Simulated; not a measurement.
Computed with DFT PBE, scalar-relativistic, plane waves, PAW. Cutoff 420 eV, Γ-centred meshes of about 0.25 Å⁻¹ or finer for metals and 0.3 Å⁻¹ for insulators (2π included), Gaussian smearing. No spin polarisation.

These are static total energies at zero pressure.

Compare these two cells of Mg₅SiN₂, each relaxed at this level.

A.

```
CELL_PARAMETERS angstrom
3.88113 0.00000 0.00000
-1.94057 3.36116 0.00000
0.00000 0.00000 10.03484
ATOMIC_POSITIONS crystal
Mg 0.33333 0.66667 0.53518
Mg 0.33333 0.66667 0.12766
Mg 0.66667 0.33333 0.88684
Mg 0.00000 0.00000 0.32000
Mg 0.00000 0.00000 0.71482
Si 0.00000 0.00000 0.00154
N 0.33333 0.66667 0.33432
N 0.66667 0.33333 0.65963
```

B.

```
CELL_PARAMETERS angstrom
1.85775 -5.63953 0.00000
1.85775 5.63953 0.00000
0.00000 0.00000 13.58816
ATOMIC_POSITIONS crystal
Mg 0.96704 0.03296 0.90750
Mg 0.96704 0.03296 0.59250
Mg 0.70907 0.29093 0.93298
Mg 0.70907 0.29093 0.56702
Mg 0.03296 0.96704 0.40750
Mg 0.03296 0.96704 0.09250
Mg 0.29093 0.70907 0.43298
Mg 0.29093 0.70907 0.06702
Mg 0.16547 0.83453 0.75000
Mg 0.83453 0.16547 0.25000
Si 0.83701 0.16299 0.75000
Si 0.16299 0.83701 0.25000
N 0.13615 0.86385 0.96351
N 0.13615 0.86385 0.53649
N 0.86385 0.13615 0.46351
N 0.86385 0.13615 0.03649
```

Question: Which form is favoured at zero pressure, and by what margin per atom?

Answer: B is lower, by 78 meV/atom. A has space group P3m1 (No. 156), 16.4 Å³/atom and no gap on its mesh; B has space group Cmcm (No. 63), 17.8 Å³/atom and no gap. Counting Mg or Si atoms around N (for each partner element, those within 1.25 times its shortest distance or 1.15 times the sum of covalent radii, where it is the nearest in units of that sum or under 1.3; a slash parts the counts of unlike sites), A has N 5/7 and B has N 5. The lower one is the more open, so pressure narrows the difference. Both come from trial cells of a structure search.

Trial moments fell under 0.15 μB along the way in P3m1 and Cmcm; another start might hold them. With atoms moved at random, A went lower on a coarse mesh, which no converged run confirmed. Other cells relaxed within their symmetry can be saddle points.

Wall time of the runs with 8 to 16 atoms in the input, where recorded: PBE single point (4 runs), 19 s to 1.8 min each; PBE cell relaxation (2 runs), 2.1 to 9.6 min each. They ran on one thread of Intel Xeon Platinum 8259CL (Skylake/Cascade Lake). Launch command: `dft run input.yaml --threads 1 --pin off --max-ram 2560MiB --backend cpu --events-out ev --progress --plain --runs-dir out`. This isn't a like-for-like benchmark. The hosts were shared with other jobs. The program was a development build.
